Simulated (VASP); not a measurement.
# Li: kinetic-energy density

Li, Im-3m (no. 229), 1 atom in the cell. PBE; PAW potentials Li_sv (PBE set).

## Input

INCAR:
```
SYSTEM = Li
ALGO     = Normal         ! electronic algorithm
EDIFF    = 1E-7           ! SCF threshold, eV
ENCUT    = 520            ! plane-wave cutoff, eV
ISIF     = 2              ! what is computed and relaxed
ISMEAR   = 1              ! smearing method
LASPH    = .True.         ! aspherical terms in the spheres
LCHARG   = .True.         ! write CHGCAR
LREAL    = .False.        ! projectors in reciprocal space
LTAU     = .True.       
LWAVE    = .False.        ! write WAVECAR
NELM     = 100            ! most SCF steps
PREC     = Accurate       ! precision mode
SIGMA    = 0.1            ! smearing width, eV
```

KPOINTS:
```
k-points
0
Gamma
  9 9 9
```

POSCAR:
```
Li
1.0
   -1.7546500000      1.7546500000      1.7546500000
    1.7546500000     -1.7546500000      1.7546500000
    1.7546500000      1.7546500000     -1.7546500000
Li
1
Direct
    0.0000000000      0.0000000000      0.0000000000
```

Commands:
```
cat potpaw_PBE.64/Li_sv/POTCAR > POTCAR
mpirun -np 1 vasp_std > vasp.out
```

## Result

- Kinetic energy of the pseudo orbitals (eV): 62.71

VASP 6.6.1 took 2.5 s on 1 core (Intel Xeon Platinum 8488C (Sapphire Rapids)), a shared host.
